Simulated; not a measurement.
## Does the structure type survive?

Level of theory: DFT PBE, scalar-relativistic, plane waves, PAW. Settings: cutoff 420 eV, Γ-centred meshes no coarser than 0.19 Å⁻¹ for metals and 0.3 Å⁻¹ for insulators (2π included), Gaussian smearing.

Each formula is placed on the named type at a guessed volume, then cell and atoms relax at zero pressure without lowering the symmetry. Keeping the type says nothing about stability against other structures or lower symmetry. Neighbours of unlike kind are counted within 25 % of the shortest distance of their pair. The atoms listed around a site end at a clear gap in distance instead, so their number can differ.

(1) Cd2In on the MoSi2 (C11b) type (I4/mmm, No. 139), with In for Mo, Cd for Si: does the type hold?

(2) Zr3Cl on the anti-AlF3 type (R-3c, No. 167), with Cl for Al, Zr for F: does the type hold?

(3) B3P2 on the anti-corundum type (R-3c, No. 167), with P for Al, B for O: does the type hold?

(4) Does Sn3H2 keep the tetradymite type (R-3m, No. 166), with H for Bi, Sn for Te?

Results:

(1) Yes: a = 4.088 Å, c = 8.982 Å. Cd is coordinated by 1 Cd at 2.98 Å, 1 In at 3.00 Å, 4 In at 3.25 Å and 4 Cd at 3.26 Å; In has 2 Cd at 3.00 Å and 8 Cd at 3.25 Å.

(2) Only loosely: the neighbours of unlike kind stay the same, but the proportions of the cell change a good deal: a = 5.940 Å, c = 16.898 Å. Zr is coordinated by 2 Cl at 2.49 Å; Cl has 6 Zr at 2.49 Å.

(3) Yes: a = 4.946 Å, c = 14.643 Å. Around B lie 4 P at 2.02–2.12 Å and 2 B at 2.12 Å; P has 6 B at 2.02–2.12 Å.

(4) No. It keeps the space group, but the neighbours change from Sn 4 H; H 6 Sn to Sn 2 H; H 3 Sn, with a = 3.704 Å, c = 23.560 Å. Around Sn on Wyckoff site a (1 atom of the primitive cell) lie 6 Sn at 3.30 Å, 6 H at 3.45 Å and 6 Sn at 3.70 Å; around Sn on Wyckoff site c (2 atoms of the primitive cell) lie 3 H at 2.15 Å; H has 3 Sn at 2.15 Å and 1 H at 2.45 Å.

Time and hardware: 4 timed runs behind this (PBE cell relaxation; inputs of 3 to 10 atoms) took 42 s to 8.7 min of wall time each, on one thread of Arm Neoverse V1 or Intel Xeon Platinum 8259CL (Skylake/Cascade Lake), where recorded. Launch command of the longest: `dft run input.yaml --threads 1 --pin off --max-ram 2560MiB --backend cpu --events-out ev --progress --plain --runs-dir out`. Some hosts were shared, so the times are rough. The program was a development build.
